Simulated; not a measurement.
input.yaml

```yaml
crystal:
  lattice:
    - [0.0, 2.9169505485, 2.9169505485]
    - [2.9169505485, 0.0, 2.9169505485]
    - [2.9169505485, 2.9169505485, 0.0]
  atoms:
    - { symbol: Sc, position: [0.125, 0.125, 0.125] }
    - { symbol: Sc, position: [0.875, 0.875, 0.875] }
hamiltonian:
  xc: lda
  pseudopotentials:
    kind: paw
    paw:
      Sc: "pseudopotentials/Sc.paw"
basis:
  ecutwfc: 420
  fft_grid_basis: typed
kpoints:
  mp_grid: { grid: [10, 10, 10], shift: [0, 0, 0] }
magnetization:
  spin_polarized: false
scf:
  occupations: { method: fermi_dirac, width: 0.1 }
  lower_state_search: "off"
output:
  stress: true
```

Terminal output

```
Warning: the record states the generating functional pbe (its physics header spells it `PBE`), which answers neither for hamiltonian.xc's functional nor for the lda family's — results may be inconsistent (PPs are generated against a specific XC)
Engine: dft, aarch64-unknown-linux-gnu
Pseudopotentials: kind: paw
Pseudopotential: Sc, paw, valence charge 11, recommended cutoff 420 eV (normal) 
Functional definition: SPW92
  exchange = slater_x
  correlation = pw_c
Crystal: 2 atoms, lattice volume = 49.638 Å³
Basis set: ecut = 420 eV, 941 PW (Γ)
Bands: 15, of which v1, the nominal top of the filled ones, is band 11 counted from 1 (10 counted from 0)
Symmetry: 48 space group operations
Space group: Fd-3m (ITA 227), of the structure as read, at distance tolerance 3.7e-5 Å
k-points: 47 of 1000
Non-local potential: Sc, projectors of the file, l = 0: 3, l = 1: 2, l = 2: 3, l = 3: 1
PAW form: soft (Blöchl's): semilocal exchange-correlation on the pseudo side does not see the compensation charge
PAW frozen core: Sc, regenerated for the run's functional, and the local potential with it (the file was generated under x = pbe(κ = 0.804, μ = 0.2195149727645171), c = pbe(β = 0.06672455060314922))
PAW one-centre angular grid: Sc, 590 points (default); XC on 64 Gauss nodes
Initial density: superposition of atomic densities (neutral atoms: chi_scale 0, normalization atom), corrected by the library's trained network
Initial wavefunctions: pseudopotential atomic-orbital guess
Functional: x = slater, c = lda
SCF iter   1: F=—  HF=-4174.155806 eV  |F-HF|=—  |Δ(HF+E_count)|=         —  Δρ=6.57e-3  dr2=7.99e-3  ethr=1.77e-3  ⟨swp⟩=4.1  Hψ=6495  notcnv=0
automatic band count: the SCF goes on with 19 bands, as 15 were too few: the levels above may hold too much charge
SCF iter   2: F=—  HF=-4174.155402 eV  |F-HF|=—  |Δ(HF+E_count)|=   4.04e-4  Δρ=3.47e-3  dr2=2.38e-3  ethr=3.63e-5  ⟨swp⟩=1.9  Hψ=1547  notcnv=0
SCF iter   3: F=—  HF=-4174.155707 eV  |F-HF|=—  |Δ(HF+E_count)|=   3.04e-4  Δρ=6.04e-4  dr2=2.47e-4  ethr=1.08e-5  ⟨swp⟩=2.0  Hψ=1374  notcnv=0
SCF iter   4: F=—  HF=-4174.155685 eV  |F-HF|=—  |Δ(HF+E_count)|=   2.20e-5  Δρ=9.92e-5  dr2=9.20e-6  ethr=1.12e-6  ⟨swp⟩=2.0  Hψ=1019  notcnv=0
SCF iter   5: F=—  HF=-4174.155682 eV  |F-HF|=—  |Δ(HF+E_count)|=   2.61e-6  Δρ=2.52e-5  dr2=3.32e-7  ethr=4.18e-8  ⟨swp⟩=2.0  Hψ=1030  notcnv=0
SCF iter   6: F=-4174.155682 eV  HF=-4174.155682 eV  |F-HF|=4.91e-9  |Δ(HF+E_count)|=   1.09e-7  Δρ=4.96e-6  dr2=1.34e-8  ethr=4.55e-10  ⟨swp⟩=4.0  Hψ=2276  notcnv=0
SCF 1 converged in 6 iterations: F = -4174.155682 eV  dr2 = 1.34e-8
SCF converged after 6 iterations
Free energy (F): -4174.155682 eV
Harris-Foulkes:  -4174.155682 eV  (|F-HF|=4.91e-9)
Internal energy: -4174.019583 eV  (E = F + TS)
E sigma→0 (E₀):  -4174.087633 eV
Entropy (-TS):   -0.136099 eV (-68.049 meV/atom)
Fermi energy:    8.680775 eV
--- Per-component energies (eV) ---
  E_band       = -345.035830
  E_kinetic    = 528.735998
  E_local      = -1936.936035  (includes V_loc(G=0)·N_el)
  E_nonlocal   = 184.441191
  E_hartree    = 688.689613
  E_xc         = -206.215152
  E_vxc        = -257.128775  (∫ρ·V_xc dr)
  E_paw        = -1824.520079  (= ΣΔE_a)
  E_vpaw       = -241.526350  (= ΣTr[D̂ρ^β])
  E_aug_tail   = 0.000018  (compensation charges beyond the density's cutoff)
  E_ewald      = -1608.824983
  E_core_change = 0.609846  (= ΣΔE_core)
  E_smearing   = -0.136099  (= −TS)
  E_closure    = 0.000000  (closes the sum)
  Σ components = -4174.155682   (vs F -4174.155682, Δ=0.00e0)
--- Stress (GPa, compression-positive) ---
        0.522562      -0.000000      -0.000000
       -0.000000       0.522562      -0.000000
        0.000000       0.000000       0.522562
  P = ⅓ Tr σ = 0.5226 GPa (5.226 kbar)
```

Cost: the run behind this (2 atoms in its input) took 1.7 s on 2 threads (processor not recorded). The program was a development build.
